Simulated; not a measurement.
Level: r2SCAN, no spin polarisation; 500 eV; 5×5×3 (shifted by 0.5, 0.5, 0.5 steps) mesh; fermi-dirac occupations (width 0.1 eV); the program, fixed geometry.

Computed maps in the lattice plane spanned by a (left to right, 3.44 Å, 10 points from zero) and b (bottom to top, 3.52 Å, 11 points from zero), 91° apart, at height 0.992 along c. The fields are smooth PAW ones with compensation charges, not the true ones near nuclei.

Valence density. Digits on a logarithmic scale: 0 up to 0.03 e/Å³, each further digit a factor of 1.6, 9 from 1.3 e/Å³ up:
```
4566545665
6666555666
6666666666
5566656655
4566435655
4566325655
5666556665
6666666666
6666656666
3566555665
1465545664
```

ELF. Ten even steps from '0' (0.18) to '9' (0.80):
```
0166213661
4798646886
6799757887
3587314874
0363020652
1363040662
4687204875
6899647997
2699656895
0167324760
6035102640
```

The cell is TaSiAs. Which atoms lie within 0.2 Å of this plane, and where (fractions of a and b)?

Si at (1.00, 0.01), Si at (0.48, 0.49). The whole cell:
```
Si As Ta
1.0
     3.43722   -0.02672   -0.01011
    -0.02672    3.52402    0.01137
    -0.02269    0.02552    7.89037
Si As Ta
2 2 2
Direct
  0.99726 0.01100 0.99227
  0.47696 0.48703 0.99450
  0.47899 0.96884 0.61034
  0.00805 0.50313 0.39172
  0.48821 0.01229 0.26658
  0.00518 0.50964 0.73223
```

Origin: a strained cell with displaced atoms, so it need not be a known compound. Caveats: the k mesh is coarse if the cell is a metal; atoms or cell far from equilibrium.

Time and hardware: the run behind this (6 atoms in its input) took 7.3 s (wall time) on 2 threads (processor not recorded). The program was a development build.
